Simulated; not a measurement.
Input

```yaml
crystal:
  lattice:
    - [0.0, 2.8958100925, 2.8958100925]
    - [2.8958100925, 0.0, 2.8958100925]
    - [2.8958100925, 2.8958100925, 0.0]
  atoms:
    - { symbol: W, position: [0.125, 0.125, 0.125] }
    - { symbol: W, position: [0.875, 0.875, 0.875] }
hamiltonian:
  xc: r2scan
  pseudopotentials:
    kind: paw_fr
    paw:
      W: "pseudopotentials/W.paw"
basis:
  ecutwfc: 500
  fft_grid_basis: typed
kpoints:
  mp_grid: { grid: [9, 9, 9], shift: [0, 0, 0] }
magnetization:
  noncollinear: true
  spin_orbit: true
scf:
  occupations: { method: fermi_dirac, width: 0.1 }
```

and its output:

```
Engine: dft, x86_64-unknown-linux-gnu
Pseudopotentials: kind: paw_fr
Pseudopotential: W, paw_fr, valence charge 14, recommended cutoff 500 eV (meta_gga) 
Functional definition: r2SCAN
  parameter k0 = 0.174
  parameter k1 = 0.065
  parameter a1 = 4.9479
  exchange = r2scan_x(k0 = k0, k1 = k1, a1 = a1)
  correlation = r2scan_c
non-collinear run that drives no moment, with spin-orbit: no starting moment large enough to seed its density (crystal.atoms[].spin), no starting occupations that ask for one, no magnetisation constraint and no magnetic field, so the semilocal B_xc is pinned to zero
Crystal: 2 atoms, lattice volume = 48.567 Å³
Basis set: ecut = 500 eV, 1243 PW (Γ), exchange–correlation on 120×120×120 points (64 copies of the dense FFT grid, shifted against one another)
Bands: 36, of which v1, the nominal top of the filled ones, is band 28 counted from 1 (27 counted from 0)
Symmetry: 48 space group operations + 48 with time reversal
Magnetic group: BNS 227.129 (UNI 1631), of the structure as read, at distance tolerance 3.6e-5 Å
k-points: 35 of 729
Projection manifold: j_resolved (fully-relativistic pseudo-atomic orbitals)
Non-local potential: W, projectors of the file, l = 0: 3, l = 1: 4, l = 2: 4, l = 3: 2
PAW form: soft (Blöchl's): semilocal exchange-correlation on the pseudo side does not see the compensation charge
PAW frozen core: W, regenerated for the run's functional (the file was generated under x = pbe(κ = 0.804, μ = 0.2195149727645171), c = pbe(β = 0.06672455060314922))
PAW one-centre angular grid: W, 590 points (default); XC on 160 Gauss nodes
Initial density: superposition of atomic densities (chi_scale 0.1, normalization cell)
Initial wavefunctions: pseudopotential atomic-orbital guess
Functional: x = r2scan, c = r2scan; τ floored in thin density (d = 2e-4 eV/Å³)
iter 1 solved again at ethr=3.09e-3 eV; its pass at ethr=3.10e-3 eV (dr2=8.65e-1 eV) is discarded
SCF iter   1: F=—  HF=-20740.385839 eV  |F-HF|=—  |Δ(HF+E_count)|=         —  Δρ=4.56e-2  dr2=8.60e-1  dr2_τ=1.70e-2  dr2_m=0.00e0 (ungated)  ethr=3.09e-3  |M|=0.00e0 ∫|m|=0.00e0 μB  |m|>n=0.0e0 m-floor=0.0e0 τ_xc=0.0e0  β_m=0.30  ⟨swp⟩=1.0  Hψ=3758  notcnv=0
spin=Noncollinear: Kerker preconditioning applied to the charge; magnetization (m_x, m_y, m_z) channels mix plain (no charge-response kernel on spin).
SCF iter   2: F=—  HF=-20740.416411 eV  |F-HF|=—  |Δ(HF+E_count)|=   3.06e-2  Δρ=3.63e-2  dr2=5.48e-1  dr2_τ=4.09e-3  dr2_m=0.00e0 (ungated)  ethr=3.07e-3  |M|=0.00e0 ∫|m|=0.00e0 μB  |m|>n=0.0e0 m-floor=0.0e0 τ_xc=0.0e0  β_m=0.56  ⟨swp⟩=1.0  Hψ=630  notcnv=0
SCF iter   3: F=—  HF=-20740.456710 eV  |F-HF|=—  |Δ(HF+E_count)|=   4.03e-2  Δρ=5.95e-3  dr2=3.27e-2  dr2_τ=2.52e-4  dr2_m=0.00e0 (ungated)  ethr=1.96e-3  |M|=0.00e0 ∫|m|=0.00e0 μB  |m|>n=0.0e0 m-floor=0.0e0 τ_xc=0.0e0  β_m=0.77  ⟨swp⟩=2.9  Hψ=958  notcnv=0
SCF iter   4: F=—  HF=-20740.455282 eV  |F-HF|=—  |Δ(HF+E_count)|=   1.43e-3  Δρ=3.37e-3  dr2=5.76e-3  dr2_τ=5.99e-5  dr2_m=0.00e0 (ungated)  ethr=1.17e-4  |M|=0.00e0 ∫|m|=0.00e0 μB  |m|>n=0.0e0 m-floor=0.0e0 τ_xc=0.0e0  β_m=0.89  ⟨swp⟩=2.6  Hψ=864  notcnv=0
SCF iter   5: F=—  HF=-20740.460125 eV  |F-HF|=—  |Δ(HF+E_count)|=   4.84e-3  Δρ=8.21e-4  dr2=7.19e-4  dr2_τ=1.14e-5  dr2_m=0.00e0 (ungated)  ethr=2.06e-5  |M|=0.00e0 ∫|m|=0.00e0 μB  |m|>n=0.0e0 m-floor=0.0e0 τ_xc=0.0e0  β_m=0.94  ⟨swp⟩=2.0  Hψ=846  notcnv=0
SCF iter   6: F=—  HF=-20740.460190 eV  |F-HF|=—  |Δ(HF+E_count)|=   6.50e-5  Δρ=1.80e-4  dr2=8.87e-6  dr2_τ=5.29e-7  dr2_m=0.00e0 (ungated)  ethr=2.57e-6  |M|=0.00e0 ∫|m|=0.00e0 μB  |m|>n=0.0e0 m-floor=0.0e0 τ_xc=0.0e0  β_m=0.97  ⟨swp⟩=2.0  Hψ=854  notcnv=0
SCF iter   7: F=—  HF=-20740.460202 eV  |F-HF|=—  |Δ(HF+E_count)|=   1.18e-5  Δρ=2.83e-5  dr2=2.14e-7  dr2_τ=6.83e-9  dr2_m=0.00e0 (ungated)  ethr=3.17e-8  |M|=0.00e0 ∫|m|=0.00e0 μB  |m|>n=0.0e0 m-floor=0.0e0 τ_xc=0.0e0  β_m=0.99  ⟨swp⟩=2.0  Hψ=873  notcnv=0
SCF iter   8: F=-20740.460202 eV  HF=-20740.460202 eV  |F-HF|=1.14e-8  |Δ(HF+E_count)|=   6.00e-7  Δρ=5.40e-6  dr2=7.04e-9  dr2_τ=1.82e-10  dr2_m=0.00e0 (ungated)  ethr=3.57e-10  |M|=0.00e0 ∫|m|=0.00e0 μB  |m|>n=0.0e0 m-floor=0.0e0 τ_xc=0.0e0  ⟨swp⟩=3.0  Hψ=1472  notcnv=0
SCF 1 converged in 8 iterations: F = -20740.460202 eV  dr2 = 7.04e-9
SCF converged after 8 iterations
Magnetization: |M| = 0.0000 μB,  M = (+0.0000, +0.0000, +0.0000) μB
Absolute magnetization: 0.0000 μB (∫|m|)
  site 0: m = (+0.0000, +0.0000, +0.0000) μB, |m| = 0.0000 μB  (R = 1.03 Å)
  site 1: m = (+0.0000, +0.0000, +0.0000) μB, |m| = 0.0000 μB  (R = 1.03 Å)
Free energy (F): -20740.460202 eV
Harris-Foulkes:  -20740.460202 eV  (|F-HF|=1.14e-8)
Internal energy: -20740.363705 eV  (E = F + TS)
E sigma→0 (E₀):  -20740.411954 eV
Entropy (-TS):   -0.096498 eV (-48.249 meV/atom)
Fermi energy:    12.584488 eV
--- Per-component energies (eV) ---
  E_band       = -435.112252
  E_kinetic    = 895.282602
  E_local      = -2195.681028  (includes V_loc(G=0)·N_el)
  E_nonlocal   = 3.752212
  E_hartree    = 805.670423
  E_xc         = -491.474218
  E_vxc        = -511.713244  (∫ρ·V_xc dr)
  E_paw        = -17131.638102  (= ΣΔE_a)
  E_vpaw       = -265.176432  (= ΣTr[D̂ρ^β])
  E_aug_tail   = -0.000102  (compensation charges beyond the density's cutoff)
  E_vtau       = 27.081725  (kinetic-family band-sum trace: ∫τ·v_τ [+ j·A + Jᵃ·Aᵃ] dr)
  E_ewald      = -2625.055512
  E_core_change = -1.219979  (= ΣΔE_core)
  E_smearing   = -0.096498  (= −TS)
  E_closure    = 0.000000  (closes the sum)
  Σ components = -20740.460202   (vs F -20740.460202, Δ=0.00e0)
```

Command:

```sh
dft run input.yaml --threads 1 --pin off --max-ram 3584MiB --backend cpu --events-out ev --progress --plain --runs-dir out
```

On 1 thread of Intel(R) Xeon(R) Platinum 8259CL CPU @ 2.50GHz (Skylake/Cascade Lake) (shared host) this took about 27 s of wall time and 27 s of CPU time.
